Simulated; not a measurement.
Relaxed sheet of Si (a trial structure of the honeycomb type):

```xyz
2
Lattice="3.8472 0.0000 0.0000 -1.9236 3.3318 0.0000 0.0000 0.0000 28.0000" Properties=species:S:1:pos:R:3 pbc="T T F"
Si    0.0000    2.2212   14.2362
Si    1.9236    1.1106   13.7638
```

The calculation used DFT PBE+D3(BJ), scalar-relativistic, plane waves, PAW. Cutoff 420 eV; k points 15×15×1 on the computed 2-atom cell (Γ-centred); Gaussian smearing, width 0.10 eV; no spin polarisation. No periodic images along c.

Atoms relax at each strain; stress is positive in compression. Unstrained: gap none (metal or semimetal), thickness 0.472 Å.

Problem. How does it respond to biaxial strain of -4, -2, +2, +4, +7 %?

Solution.
```tsv
strain (%)	ΔE (meV/cell)	σxx (N/m)	σyy (N/m)	gap	thickness (Å)
-4	117.1	3.82	3.82	none (metal or semimetal)	0.635
-2	29.3	1.86	1.86	none (metal or semimetal)	0.554
+2	28.0	-1.71	-1.71	none (metal or semimetal)	0.400
+4	110.4	-3.25	-3.25	none (metal or semimetal)	0.346
+7	323.9	-5.03	-5.03	none (metal or semimetal)	0.326
```

Timing: 6 of the runs behind this (inputs of 2 atoms) took 25 to 78 s of wall time each (median 26 s), on one thread of AMD EPYC 7571 (where recorded). Some hosts were shared, so the times are rough. The program was a development build.
